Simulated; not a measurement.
Al2BAs3, ordered on the zincblende lattice (P3m1) with 6 atoms a cell at its r2SCAN geometry, run in a PAW code at 3 levels of theory. (Calculated; non-magnetic; the phase may be known or hypothetical.)

The PBE+SOC input:
```yaml
crystal:
  lattice:
    - [3.8127790622, 0.0, 0.0]
    - [-1.9063895311, 3.3019635268, 0.0]
    - [0.0, 0.0, 9.4844603408]
  atoms:
    - { symbol: B, position: [0.0, 0.0, 0.0065134174] }
    - { symbol: Al, position: [0.6666666667, 0.3333333333, 0.6777067455] }
    - { symbol: Al, position: [0.3333333333, 0.6666666667, 0.3230378119] }
    - { symbol: As, position: [0.6666666667, 0.3333333333, 0.9373982925] }
    - { symbol: As, position: [0.3333333333, 0.6666666667, 0.5799620286] }
    - { symbol: As, position: [0.0, 0.0, 0.225381704] }
kpoints:
  mp_grid: { grid: [12, 12, 4] }
  band_path:
    path:
      - [0.0, 0.0, 0.0]
      - [0.5, 0.0, 0.0]
      - [0.3333333333, 0.3333333333, 0.0]
      - [0.0, 0.0, 0.5]
      - [0.5, 0.0, 0.5]
      - [0.3333333333, 0.3333333333, 0.5]
    npoints: 1
hamiltonian:
  xc: pbe
scf:
  occupations: { method: fermi_dirac, width: 0.02 }
  n_extra_bands: 10
magnetization:
  noncollinear: true
  spin_orbit: true
output:
  forces: true
  stress: true
  eigenvalues: true
```

Main results, then, where recorded, the levels near the gap in eV from the Fermi energy (columns number the bands from 0), one row a point of the path (Γ, M, K, A, L, H):
```
Crystal: 6 atoms, lattice volume = 119.406 Å³
Symmetry: 6 space group operations + 6 with time reversal
Magnetic group: BNS 156.50 (UNI 1280)
```
```
Basis set: ecut = 420 eV, 2299 PW (Γ)
k-points: 69 of 576 (time reversal used)
SCF 1 converged in 9 iterations: F = -15800.502098 eV  dr2 = 5.36e-8
Free energy (F): -15800.502098 eV
Fermi energy:    7.906311 eV
--- Forces (eV/Å), atoms counted from 1 ---
  atom   1  B       0.00000      0.00000    -0.08387
  atom   2  Al      0.00000      0.00000      0.05264
  atom   3  Al      0.00000      0.00000      0.05643
  atom   4  As      0.00000      0.00000      0.12944
  atom   5  As      0.00000      0.00000    -0.04653
  atom   6  As      0.00000      0.00000    -0.10812
--- Stress (GPa, compression-positive) ---
        1.741778       0.000000       0.000000
        0.000000       1.741778       0.000000
        0.000000       0.000000       2.065172
  P = ⅓ Tr σ = 1.8496 GPa (18.496 kbar)
```
```tsv
band_46	band_47	band_48	band_49	band_50	band_51	band_52	band_53	band_54	band_55	band_56	band_57	band_58	band_59
-0.811	-0.811	-0.792	-0.792	-0.344	-0.344	-0.179	-0.179	0.178	0.178	2.223	2.223	2.585	2.585
-3.171	-3.171	-2.848	-2.848	-2.065	-2.065	-1.673	-1.673	0.704	0.704	1.165	1.165	2.238	2.238
-4.544	-4.471	-2.912	-2.900	-2.455	-2.452	-2.184	-2.179	1.715	1.719	1.770	1.780	1.958	1.962
-0.864	-0.864	-0.674	-0.674	-0.550	-0.550	-0.349	-0.349	0.343	0.343	2.552	2.552	2.971	2.971
-3.357	-3.357	-2.351	-2.351	-1.760	-1.760	-1.357	-1.357	0.844	0.844	1.610	1.610	1.791	1.791
-4.111	-4.103	-3.427	-3.410	-3.022	-3.010	-2.784	-2.782	3.050	3.066	3.204	3.242	3.599	3.607
```

PBE+SOC gives a direct gap of 0.36 eV at Γ.

HSE06. Against the first input these blocks differ (the band path and keys that only write files left aside):
```yaml
kpoints:
  mp_grid: { grid: [6, 6, 2] }
hamiltonian:
  xc: hse06
scf:
  occupations: { method: fixed }
  n_extra_bands: 5
```
(magnetization left out)

```
Basis set: ecut = 420 eV, 2299 PW (Γ)
k-points: 14 of 72 (time reversal used)
SCF 1 stopped early in 5 iterations: F = -15800.081485 eV  dr2 = 1.84e-5
Exchange kernel: α = 0.2500, screened, ω = 0.2079 Å⁻¹, Wigner–Seitz truncation, v(0) = 1045.7065 eV·Å³, q-mesh 6×6×2
SCF 2 stopped early in 9 iterations: F = -15804.813012 eV  dr2 = 1.79e-6
hybrid outer 1: dexx = +1.646e-2 eV, tail = 1.44e-4 eV
SCF 3 converged in 6 iterations: F = -15804.813733 eV  dr2 = 1.11e-9
hybrid outer 2: dexx = +1.368e-6 eV, tail = 4.01e-8 eV, Δε = 2.25e-3 eV, ΔF = 2.15e-3 eV/Å
Free energy (F): -15804.813733 eV
Fermi energy:    7.223521 eV
--- Forces (eV/Å), atoms counted from 1 ---
  atom   1  B       0.00000      0.00000    -0.05144
  atom   2  Al      0.00000      0.00000      0.01632
  atom   3  Al      0.00000      0.00000    -0.00397
  atom   4  As      0.00000      0.00000      0.12301
  atom   5  As      0.00000      0.00000    -0.00704
  atom   6  As      0.00000      0.00000    -0.07686
--- Stress (GPa, compression-positive) ---
       -0.284021       0.000000       0.000000
        0.000000      -0.284021       0.000000
        0.000000       0.000000      -0.153307
  P = ⅓ Tr σ = -0.2404 GPa (-2.404 kbar)
```
```tsv
band_23	band_24	band_25	band_26	band_27	band_28	band_29
-0.695	-0.493	0.000	0.000	1.165	3.379	3.685
-3.116	-2.778	-1.962	-1.521	1.611	2.106	3.254
-4.625	-2.854	-2.350	-2.084	2.678	2.764	2.960
-0.546	-0.546	-0.171	-0.171	1.325	3.641	4.127
-3.324	-2.284	-1.586	-1.194	1.814	2.566	2.786
-4.218	-3.391	-2.953	-2.717	4.084	4.255	4.711
```

With HSE06 the gap is 1.16 eV and direct, at Γ. The mean stress, -0.2 GPa, is small, and the program warns that its thresholds are loose for a hybrid's stress.

Problem. In the first input these blocks are replaced (the band path and keys that only write files left aside):
```yaml
kpoints:
  mp_grid: { grid: [6, 6, 2] }
hamiltonian:
  xc: pbe0
scf:
  occupations: { method: fixed }
  n_extra_bands: 5
```
(magnetization left out)
What comes out?

Solution.
```
Basis set: ecut = 420 eV, 2299 PW (Γ)
k-points: 14 of 72 (time reversal used)
SCF 1 stopped early in 5 iterations: F = -15800.082321 eV  dr2 = 1.90e-5
SCF 2 stopped early in 8 iterations: F = -15805.083262 eV  dr2 = 5.11e-6
hybrid outer 1: dexx = +2.422e-2 eV, tail = 1.77e-4 eV
SCF 3 converged in 7 iterations: F = -15805.084106 eV  dr2 = 5.73e-10
hybrid outer 2: dexx = +4.386e-6 eV, tail = 9.13e-8 eV, Δε = 2.95e-3 eV, ΔF = 6.85e-3 eV/Å
SCF 4 converged in 2 iterations: F = -15805.084107 eV  dr2 = 2.64e-10
hybrid outer 3: dexx = +5.386e-10 eV, tail = 7.09e-10 eV, Δε = 4.12e-5 eV, ΔF = 1.16e-4 eV/Å
Free energy (F): -15805.084107 eV
Fermi energy:    6.892373 eV
--- Forces (eV/Å), atoms counted from 1 ---
  atom   1  B       0.00000      0.00000    -0.05476
  atom   2  Al      0.00000      0.00000      0.01564
  atom   3  Al      0.00000      0.00000    -0.00879
  atom   4  As      0.00000      0.00000      0.12230
  atom   5  As      0.00000      0.00000    -0.00596
  atom   6  As      0.00000      0.00000    -0.06846
--- Stress (GPa, compression-positive) ---
       -0.416570       0.000000       0.000000
        0.000000      -0.416570       0.000000
        0.000000       0.000000      -0.258526
  P = ⅓ Tr σ = -0.3639 GPa (-3.639 kbar)
```
```tsv
band_23	band_24	band_25	band_26	band_27	band_28	band_29
-0.715	-0.498	0.000	0.000	1.806	4.039	4.345
-3.164	-2.828	-1.996	-1.550	2.269	2.777	3.923
-4.715	-2.897	-2.383	-2.120	3.345	3.431	3.628
-0.562	-0.562	-0.176	-0.176	1.972	4.301	4.795
-3.368	-2.325	-1.608	-1.214	2.479	3.228	3.447
-4.296	-3.445	-3.002	-2.768	4.770	4.945	5.402
```
The PBE0 gap is direct at Γ: 1.81 eV. The mean stress, -0.4 GPa, is small, and the program warns that its thresholds are loose for a hybrid's stress.

Small level splittings and stresses of the hybrids carry the error of their coarser meshes.

Totals of different functionals, or with and without spin-orbit coupling, can't be compared.

Only the levels marked +SOC include spin-orbit coupling.

The meshes of the hybrids are coarse, so their gaps aren't converged to the digits shown.

Time and hardware: 6 timed runs behind this (inputs of 6 atoms) needed 13 to 92 s of wall time each (median 69 s), on 4 threads of Arm Neoverse V1. Of these: PBE band structure, 13 s; PBE relaxation, 49 s; r2SCAN relaxation, 81 s; HSE06 single point, 88 s; PBE0 single point, 92 s. Launch command: `dft run input.yaml --threads 4 --pin off --max-ram 6451MiB --backend cpu --events-out ev --progress --plain --runs-dir out`. This isn't a like-for-like benchmark. The hosts were shared, so the times are rough. The program was a development build.
